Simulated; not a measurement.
TePd under changes of volume

One of the cells (36.284 Å³/atom); the others are scaled copies at fixed shape and fractional positions:

```xyz
2
Lattice="0.0000 3.3106 3.3106 3.3106 0.0000 3.3106 3.3106 3.3106 0.0000" Properties=species:S:1:pos:R:3 pbc="T T T"
Pd    0.0000    0.0000    0.0000
Te    1.6553    1.6553    1.6553
```

Measurements of this composition are mostly on another form, of space group No. 194.

- Program: an electronic-structure code
- Functional: PBE
- Potentials or basis: built-in PAW
- Cutoff: 420 eV (not typed: the program's choice for these potentials)
- k mesh: 7 × 7 × 7
- Occupations: fermi-dirac, width 0.05 eV
- Spin: no spin polarisation

```tsv
volume (Å³/atom)	energy over the lowest point (meV/atom)	pressure (GPa)
34.107	0.00	-8.2
34.833	37.89	-8.5
35.559	77.19	-8.8
36.284	117.62	-9.0
37.010	?	?
37.736	200.91	-9.3
38.461	243.39	-9.4
```

Task: What does the run at 37.010 Å³/atom give?

Result: Energy over the lowest point 158.93 meV/atom; pressure -9.2 GPa.

Worked out: A Birch-Murnaghan fit of order 3 (a polynomial in V^(-2/3)) to the other rows has no minimum within the range. It gives 158.92 meV/atom at 37.010 Å³/atom, against the run's 158.93, and -dE/dV = -9.2 GPa, against -9.2.

Energies are extrapolated to zero smearing.

Timing: 7 timed runs behind this (PBE single point; inputs of 2 atoms) took 1.6 to 2.3 s of wall time each (median 1.7 s), on one thread of Intel Xeon at 2.3 GHz. Launch command: `dft run input.yaml --threads 1 --pin off --max-ram 3584MiB --backend cpu --events-out ev --progress --plain --runs-dir out`. The hosts were shared, so the times are rough. The program was a development build.
